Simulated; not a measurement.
The structure comes from a relaxation in the same program, started in the rocksalt type, and has space group Fm-3m. Whether it is a known phase or the ground state wasn't checked.

CsI: DFT, PBE, all-electron PAW with datasets made for the crystal, scalar-relativistic.

Command: `dft run input.yaml --threads 1 --pin off --max-ram 2048MiB --backend cpu --events-out ev --progress --plain --runs-dir out` The run took 11 s on 1 thread of Arm Neoverse V2, on a shared host, peak memory 0.46 GiB.

```yaml
crystal:
  lattice:
    - [0.0, 3.9271011332, 3.9271011332]
    - [3.9271011332, 0.0, 3.9271011332]
    - [3.9271011332, 3.9271011332, 0.0]
  atoms:
    - { symbol: Cs, position: [0.0, 0.0, 0.0] }
    - { symbol: I, position: [0.5, 0.5, 0.5] }
kpoints:
  mp_grid: { grid: [9, 9, 9] }
  band_path:
    path:
      - [0.0, 0.0, 0.0]
      - [0.5, 0.0, 0.5]
      - [0.625, 0.25, 0.625]
      - [0.375, 0.375, 0.75]
      - [0.0, 0.0, 0.0]
      - [0.5, 0.5, 0.5]
      - [0.5, 0.25, 0.75]
      - [0.5, 0.0, 0.5]
    npoints: 8
scf:
  occupations: { method: fermi_dirac, width: 0.05 }
hamiltonian:
  xc: pbe
  pseudopotentials: { kind: all_electron, datasets: crystal }
output:
  forces: true
  stress: true
  eigenvalues: true
  efg: { contact_densities: true }
```

Output:

```
hamiltonian.pseudopotentials.datasets: crystal makes datasets for this crystal and solves the spheres of its atoms anew in each pass: cutoff 160.0 eV, the density's 640.0 eV; for an error of 0.50 meV an atom under PBE, 1.0 meV for the cell; an energy difference from a run of another recipe may be off by several times the error for the cell, under r2SCAN by more, where some 0.1 meV an atom stays at smaller errors; I in spheres of 1.376 Å, 7 of its electrons in bands, 10 on its site; Cs in spheres of 1.376 Å, 9 of its electrons in bands; only band paths and densities of states list, in semicore columns, the levels of the semicore shells that are solved separately: 4d of I
I, Cs: output.efg is read without spin–orbit coupling, which moves field gradients at and beside such atoms by some per cent and up to a factor of two; PAW files take it under magnetization.noncollinear and magnetization.spin_orbit
Engine: dft
Pseudopotentials: kind: all_electron
Pseudopotential: Cs, paw, valence charge 9, recommended cutoff 160 eV (normal), Koelling and Harmon's equation, gaussian nucleus
Pseudopotential: I, paw, valence charge 17, recommended cutoff 160 eV (normal), Koelling and Harmon's equation, gaussian nucleus
Functional definition: PBE
  parameter kappa = 0.804
  parameter beta = 0.06672455060314922
  exchange = pbe_x(kappa = kappa, mu = beta*pi^2/3)
  correlation = pbe_c(beta = beta)
Crystal: 2 atoms, lattice volume = 121.128 Å³
Basis set: ecut = 160 eV, 537 PW (Γ), exchange–correlation on 48×48×48 points (8 copies of the dense FFT grid, shifted against one another)
Bands: 12, of which v1, the nominal top of the filled ones, is band 8 counted from 1 (7 counted from 0)
Symmetry: 48 space group operations
Space group: Fm-3m (ITA 225), of the structure as read, at distance tolerance 4.9e-5 Å
k-points: 35 of 729
Non-local potential: Cs, projectors of the file, l = 0: 2, l = 1: 2, l = 2: 2
Non-local potential: I, projectors of the file, l = 0: 1, l = 1: 1
PAW form: soft (Blöchl's): semilocal exchange-correlation on the pseudo side does not see the compensation charge
PAW one-centre angular grid: Cs, 110 points (default); XC on its mesh's 1853 points in the sphere
PAW one-centre angular grid: I, 110 points (default); XC on its mesh's 1859 points in the sphere
Initial density: superposition of atomic densities (neutral atoms: chi_scale 0, normalization atom)
Initial wavefunctions: pseudopotential atomic-orbital guess
Functional: x = pbe(κ = 0.804, μ = 0.2195149727645171), c = pbe(β = 0.06672455060314922)
iter 1 solved again at ethr=4.29e-3 eV; its pass at ethr=1.00e-1 eV (dr2=6.86e-1 eV) is discarded
SCF iter   1: F=—  HF=-405530.757076 eV  |F-HF|=—  |Δ(HF+E_count)|=         —  Δρ=1.25e-2  dr2=6.55e-1  ethr=4.29e-3  ⟨swp⟩=5.2  Hψ=2744  notcnv=0
preconditioner: auto → none  [insulator: Δε(μ)=4.290 eV  Ē_g=10.807 eV  σ=0.050 eV  W_gap=1.00  n_scr=14 (ndim 8)  ℏωp=12.6 eV  f_vac=0.000  D(μ)=0.00/eV (n_scr^D=0)  ε∞_Penn≈2.4]
iter 2 solved again at ethr=2.13e-4 eV; its pass at ethr=4.10e-3 eV (dr2=3.40e-2 eV) is discarded
SCF iter   2: F=—  HF=-405530.561514 eV  |F-HF|=—  |Δ(HF+E_count)|=   1.96e-1  Δρ=4.84e-3  dr2=3.44e-2  ethr=2.13e-4  ⟨swp⟩=2.7  Hψ=2213  notcnv=0  defer=18
SCF iter   3: F=—  HF=-405530.572335 eV  |F-HF|=—  |Δ(HF+E_count)|=   1.08e-2  Δρ=2.21e-3  dr2=7.89e-3  ethr=2.13e-4  ⟨swp⟩=3.7  Hψ=943  notcnv=0  defer=14
SCF iter   4: F=—  HF=-405530.580295 eV  |F-HF|=—  |Δ(HF+E_count)|=   7.96e-3  Δρ=1.85e-4  dr2=6.64e-5  ethr=4.93e-5  ⟨swp⟩=4.0  Hψ=1066  notcnv=0  defer=14
SCF iter   5: F=—  HF=-405530.580342 eV  |F-HF|=—  |Δ(HF+E_count)|=   4.73e-5  Δρ=6.71e-5  dr2=4.34e-6  ethr=4.15e-7  ⟨swp⟩=3.6  Hψ=1155  notcnv=0  defer=6
SCF iter   6: F=—  HF=-405530.580353 eV  |F-HF|=—  |Δ(HF+E_count)|=   1.03e-5  Δρ=8.13e-6  dr2=7.38e-8  ethr=2.71e-8  ⟨swp⟩=3.1  Hψ=898  notcnv=0  defer=4
SCF iter   7: F=-405530.580353 eV  HF=-405530.580353 eV  |F-HF|=6.75e-9  |Δ(HF+E_count)|=   8.32e-9  Δρ=1.24e-6  dr2=1.58e-9  ethr=4.61e-10  ⟨swp⟩=3.1  Hψ=902  notcnv=0  defer=3
SCF 1 converged in 7 iterations: F = -405530.580353 eV  dr2 = 1.58e-9
  Residual-converged pass: ⟨swp⟩=3.3  Hψ=890  notcnv=0  max |occ|·‖R‖ = 5.2e-6 eV (tolerance 5.3e-6 eV)  dr2=1.56e-9  dr2_onsite=2.24e-9  max |Δocc| = 5.5e-22
  greatest PAW one-centre occupation: 0.919 electrons in one spin orbital (limit 2), on the Cs atom at site 0 (counted from 0), in its partial waves of l = 0
NSCF: frozen V_eff on 57 k-points
SCF converged after 7 iterations
Free energy (F): -405530.580353 eV
Harris-Foulkes:  -405530.580353 eV  (|F-HF|=6.75e-9)
Internal energy: -405530.580353 eV  (E = F + TS)
E sigma→0 (E₀):  -405530.580353 eV
Past the cutoff: the bands carry plane waves up to 1.75 times it, of which those up to 1.5 times it add -0.000358 eV an atom, each by itself; the spheres take 0.000207 eV an atom off the energy for waves past 1.75 times it
By the cutoff:   a pressure is off by up to 0.005 GPa (1.2 times the spheres' own share and the shells' term, over an atom's volume, and 0.004 GPa: a bound that held against runs at twice the plane waves)
Past the cutoffs: a stress includes 0.0016 GPa for waves and charges beyond them, in addition to the slope of what the spheres take
In the spheres:  the bands' charges fall short by 3.1e-6 e at most (sound up to 1e-3), those of shells solved beside the bands by 1.2e-7 e (sound up to 5e-4)
Fermi energy:    5.277237 eV
--- Per-component energies (eV) ---
  The terms above E_closure are by the made datasets' own strengths, without shells solved beside the bands.
--- Forces (eV/Å), atoms counted from 1 ---
  atom   1  Cs    -0.00000000     0.00000000    -0.00000000
  atom   2  I      0.00000000    -0.00000000    -0.00000000
  max |Σ_I F_I| component: 5.24e-29 eV/Å
--- Stress (GPa, compression-positive) ---
        0.004837       0.000000       0.000000
        0.000000       0.004837      -0.000000
        0.000000      -0.000000       0.004837
  P = ⅓ Tr σ = 0.0048 GPa (0.048 kbar)
  It holds what live shells' own plane waves past their cutoff add
--- PAW observables at the nuclei: V_zz in 10²¹ V/m², potentials from the cell's mean, atoms counted from 1 ---
  atom   1  Cs V_zz =    -0.000000   η = 0.0000   by run symmetry: forbidden
            electrostatic potential = -9371.021817 V   contact ρ = 1900307.541263 e/Å³
  atom   2  I  V_zz =    +0.000000   η = 0.0000   by run symmetry: forbidden
            electrostatic potential = -8884.901894 V   contact ρ = 1603725.118459 e/Å³
--- Band table (eV; the first three rows and the last of 35) ---
  k-point 0: bands = ["-16.7448", "-6.9389", "-3.5423", "-3.5423", "-3.5423", "3.2337", "3.2337", "3.2337", "7.1038", "8.9104"]
  k-point 1: bands = ["-16.7441", "-6.9431", "-3.5427", "-3.5427", "-3.5379", "3.1241", "3.1944", "3.1944", "7.3450", "8.8832"]
  k-point 2: bands = ["-16.7421", "-6.9535", "-3.5437", "-3.5437", "-3.5270", "2.8816", "3.0992", "3.0992", "7.9509", "8.9053"]
  k-point 34: bands = ["-16.7363", "-6.9308", "-3.6418", "-3.6355", "-3.5285", "2.8238", "2.9896", "3.0369", "8.7197", "9.1813"]
```
